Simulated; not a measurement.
**NbRu from its elements: all-electron against pseudopotential results**

```
CELL_PARAMETERS angstrom
3.17352 0.00000 0.00000
0.00000 3.17352 0.00000
0.00000 0.00000 3.17352
ATOMIC_POSITIONS crystal
Nb 0.00000 0.00000 0.00000
Ru 0.50000 0.50000 0.50000
```

The cell comes from a relaxation on PAW files under the same functional, begun from a database entry that needn't be the ground state.

All numbers are PBE results (scalar-relativistic) from the program, with a Γ-centred 13×13×13 k mesh, Fermi–Dirac smearing of 0.05 eV, no spin polarisation. Methods: LAPW: all electrons, basis error target 0.5 meV/atom; PAW: frozen-core files, cutoff 420 eV.

The elements are taken as Nb bcc, Ru hcp, each relaxed on PAW files under the same functional and computed by the same method as the compound; zero-point and thermal terms are left out.

(1) What is the formation energy by LAPW, and how far do the other methods lie from it?

(2) Give the LAPW value for one formula unit in kJ/mol.

Results:

(1) -0.166 eV/atom; PAW +0.1 meV/atom. The compound is bound against these elements; other compounds of the system weren't compared.

(2) -0.166 eV/atom × 2 atoms × 96.485 kJ/(mol·eV) = -32.0 kJ/mol, at zero temperature and without zero-point motion.

Of two timed runs behind this (inputs of 2 atoms), the shorter took 6 s of wall time and the longer 46 s, on one thread of Arm Neoverse V1. Launch command: `dft run input.yaml --threads 1 --pin off --max-ram 2048MiB --backend cpu --events-out ev --progress --plain --runs-dir out`. The hosts were shared with other jobs. The program was a development build.
